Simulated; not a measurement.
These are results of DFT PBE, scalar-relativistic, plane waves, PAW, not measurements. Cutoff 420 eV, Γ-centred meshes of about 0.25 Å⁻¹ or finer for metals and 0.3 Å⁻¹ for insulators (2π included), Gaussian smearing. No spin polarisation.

Relaxed structures of Ga₂SiS, with energies over the first row. Coordination counts S or Si atoms around Ga (for each partner element, those within 1.25 times its shortest distance or 1.15 times the sum of covalent radii, where it is the nearest in units of that sum or under 1.3; a slash parts the counts of unlike sites).

| # | form | sites | V (Å³/atom) | coordination | ΔE (meV/atom) |
| --- | --- | --- | --- | --- | --- |
| 1 | R3m | Ga 3a, 3a; Si 3a; S 3a | 22.6 | Ga 4 | 0 |
| 2 | P3m1 | Ga 1c, 1a; Si 1a; S 1b | 24.1 | Ga 3/4 | 97 |

A further structure, relaxed alike:

```
Ga Si S
1.0
     4.07486    0.00000    0.00000
     0.00000    4.07486    0.00000
     0.00000    0.00000    5.39356
Ga Si S
2 1 1
Direct
  0.00000 0.50000 0.23048
  0.50000 0.00000 0.76952
  0.00000 0.00000 0.00000
  0.50000 0.50000 0.50000
```

Question: Place it among the others.

Answer: It is the lowest, 53 meV/atom below row 1, with space group P-4m2 (No. 115) and 22.4 Å³/atom. Counting S or Si atoms around Ga, this cell and row 1 both have Ga 4. Around Ga lie 2 Si at 2.39 Å and 2 S at 2.50 Å; Si has 4 Ga at 2.39 Å; S is surrounded by 4 Ga at 2.50 Å.

Weakly bound directions are ill-defined at this level, which has no dispersion term (P3m1), and this can change margins and order among such cells. With atoms moved at random, the further cell came back. Row 1 and row 2 had no clear such test and can be saddle points. Some types were kept out of the candidates beforehand, so the set may lack a known form.

Wall time of the runs, where recorded: PBE cell relaxation (3 runs, 4 atoms), 93 s to 3.2 min each on one thread; PBE phonon run, 11 min on 3 threads. They ran on Arm Neoverse V2. Launch command of the longest: `dft run input.yaml --threads 3 --pin off --max-ram 7680MiB --backend cpu --events-out ev --progress --plain --runs-dir out`. This isn't a like-for-like benchmark. The hosts were shared, so the times are rough. The program was a development build.
